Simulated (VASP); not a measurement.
VASP 6.6.1 run: Na$_{2}$S

INCAR

```
PREC = Accurate
NBANDS = 17
LCHARG = .FALSE.
ENCUT = 520
ISMEAR = -1
IBRION = -1
ISIF = 2
GGA = PE
NELM = 120
SIGMA = 0.02
EDIFF = 1E-7
NSW = 0
LWAVE = .FALSE.
LASPH = .TRUE.
LREAL = .FALSE.
```

KPOINTS

```
KPOINTS created by Atomic Simulation Environment
0
Monkhorst-Pack
8 8 8
0 0 0
```

POSCAR

```
S  Na
 1.0000000000000000
     0.0000000000000000    3.3205410997999998    3.3205410997999998
     3.3205410997999998    0.0000000000000000    3.3205410997999998
     3.3205410997999998    3.3205410997999998    0.0000000000000000
 S   Na
   1   2
Cartesian
  0.0000000000000000  0.0000000000000000  0.0000000000000000
  1.6602705498999999  1.6602705498999999  1.6602705498999999
  4.9808116496999997  4.9808116496999997  4.9808116496999997
```

The recommended PBE PAW datasets give the neutral cell 20 valence electrons.

Command

```
mpirun -np 1 vasp_std
```

OSZICAR

```
N       E                     dE             d eps       ncg     rms          rms(c)
DAV:   1     0.149165640302E+03    0.14917E+03   -0.10334E+04  2040   0.120E+03
DAV:   2     0.544667354696E+00   -0.14862E+03   -0.14408E+03  2178   0.320E+02
DAV:   3    -0.106187143218E+02   -0.11163E+02   -0.11096E+02  2440   0.881E+01
DAV:   4    -0.108303709108E+02   -0.21166E+00   -0.21135E+00  2569   0.129E+01
DAV:   5    -0.108344203760E+02   -0.40495E-02   -0.40486E-02  2635   0.178E+00    0.366E+00
DAV:   6    -0.100090227480E+02    0.82540E+00   -0.16806E+00  2784   0.543E+00    0.284E+00
DAV:   7    -0.995872779296E+01    0.50295E-01   -0.23073E-01  2452   0.196E+00    0.190E+00
DAV:   8    -0.996873081209E+01   -0.10003E-01   -0.21258E-02  2156   0.111E+00    0.652E-01
DAV:   9    -0.996904131380E+01   -0.31050E-03   -0.76655E-04  2795   0.148E-01    0.789E-01
DAV:  10    -0.997034825324E+01   -0.13069E-02   -0.45408E-03  2085   0.383E-01    0.458E-01
DAV:  11    -0.997015323665E+01    0.19502E-03   -0.77051E-04  2435   0.113E-01    0.118E-01
DAV:  12    -0.997015344260E+01   -0.20596E-06   -0.57107E-05  2138   0.372E-02    0.310E-02
DAV:  13    -0.997015501520E+01   -0.15726E-05   -0.12422E-05  2545   0.175E-02    0.928E-03
DAV:  14    -0.997015611085E+01   -0.10956E-05   -0.24584E-06  2190   0.102E-02    0.105E-02
DAV:  15    -0.997015594293E+01    0.16792E-06   -0.97024E-08  2142   0.163E-03    0.575E-03
DAV:  16    -0.997015589416E+01    0.48767E-07   -0.94183E-08  1696   0.162E-03
   1 F= -.99701559E+01 E0= -.99701559E+01  d E =-.235702E-11
```

Standard output (part)

```
POSCAR found type information on POSCAR S Na
 POSCAR found :  2 types and       3 ions
 LDA part: xc-table for (Slater+PW92), standard interpolation
 POSCAR, INCAR and KPOINTS ok, starting setup
 WAVECAR not read
 entering main loop
```

From OUTCAR

```
k-points           NKPTS =     60   k-points in BZ     NKDIM =     60   number of bands    NBANDS=     17

   NELECT =      20.0000    total number of electrons

   dimension x,y,z NGX =    36 NGY =   36 NGZ =   36
   dimension x,y,z NGXF=    72 NGYF=   72 NGZF=   72

  energy-cutoff  :      520.00
  volume of cell :       73.22
      direct lattice vectors                 reciprocal lattice vectors
     0.000000000  3.320541100  3.320541100    -0.150577868  0.150577868  0.150577868
     3.320541100  0.000000000  3.320541100     0.150577868 -0.150577868  0.150577868
     3.320541100  3.320541100  0.000000000     0.150577868  0.150577868 -0.150577868

 k-points in reciprocal lattice and weights: KPOINTS created by Atomic Simulation Env
   0.06250000  0.06250000  0.06250000       0.004
   0.18750000  0.06250000  0.06250000       0.012
   0.31250000  0.06250000  0.06250000       0.012
   0.43750000  0.06250000  0.06250000       0.012
  -0.43750000  0.06250000  0.06250000       0.012
  -0.31250000  0.06250000  0.06250000       0.012
  -0.18750000  0.06250000  0.06250000       0.012
  -0.06250000  0.06250000  0.06250000       0.012
   ...

 E-fermi :   0.4628

 k-point     1 :       0.0625    0.0625    0.0625
  band No.  band energies     occupation
      1     -22.3402      2.00000
      2     -22.3401      2.00000
      3     -22.3401      2.00000
      4     -22.2949      2.00000
      5     -22.2947      2.00000
      6     -22.2947      2.00000
      7     -10.0730      2.00000
      8      -0.1034      2.00000
      9      -0.0040      2.00000
     10      -0.0040      2.00000
     11       2.4726      0.00000
     12       7.5214      0.00000
     13       7.6177      0.00000
     14       7.6177      0.00000
     15       9.1048      0.00000
     16       9.1048      0.00000
     17      10.8324      0.00000

 k-point     2 :       0.1875    0.0625    0.0625
  band No.  band energies     occupation
      1     -22.3415      2.00000
      2     -22.3368      2.00000
      3     -22.3362      2.00000
      4     -22.2999      2.00000
      5     -22.2988      2.00000
      6     -22.2939      2.00000
      7     -10.0336      2.00000
      8      -0.4913      2.00000
      9      -0.0754      2.00000
     10      -0.0104      2.00000
     11       3.0255      0.00000
     12       7.2461      0.00000
     13       7.6333      0.00000
     14       7.7514      0.00000
     15       8.4574      0.00000
     16       9.0610      0.00000
     17      10.6716      0.00000

 k-point     3 :       0.3125    0.0625    0.0625
  band No.  band energies     occupation
      1     -22.3398      2.00000
      2     -22.3310      2.00000
      3     -22.3296      2.00000
      4     -22.3083      2.00000
      5     -22.3059      2.00000
      6     -22.2970      2.00000
      7      -9.9558      2.00000
      8      -1.0478      2.00000
      9      -0.1440      2.00000
     10      -0.0543      2.00000
     11       3.8692      0.00000
     12       6.7571      0.00000
     13       7.3666      0.00000
     14       7.4930      0.00000
     15       8.7609      0.00000
     16       9.5360      0.00000
     17      10.2452      0.00000

 ...

  Total       -0.3930184     -0.3930184     -0.3930184      0.0000000      0.0000000      0.0000000
  in kB       -8.5993753     -8.5993753     -8.5993753      0.0000000      0.0000000      0.0000000
  external PRESSURE =      -8.5993753 kB  Pullay stress =       0.0000000 kB

 POSITION                                       TOTAL-FORCE (eV/Angst)
 -----------------------------------------------------------------------------------
      0.00000      0.00000      0.00000        -0.000000     -0.000000      0.000000
      1.66027      1.66027      1.66027         0.000000      0.000000      0.000000
      4.98081      4.98081      4.98081        -0.000000     -0.000000     -0.000000
 -----------------------------------------------------------------------------------
    total drift:                                0.000000      0.000000      0.000000

  FREE ENERGIE OF THE ION-ELECTRON SYSTEM (eV)
  ---------------------------------------------------
  free  energy   TOTEN  =        -9.9701558942 eV

  energy  without entropy=       -9.9701558942  energy(sigma->0) =       -9.97015589
```

It converged. Results: gap between bands v and c on the k mesh 2.48 eV; least direct gap on the k mesh 2.48 eV; pressure -0.9 GPa. Band v is the last that the valence electrons fill when counted band by band, and c is the next.

The shifted mesh misses Γ, so a band edge there is missed.

On sound settings PBE gives a gap of 2.34 eV on its mesh and a pressure of -0.9 GPa for the intended cell.

The run took about 56 s on one core of a shared host (Intel Xeon Platinum 8488C) and held 0.23 GiB at most.
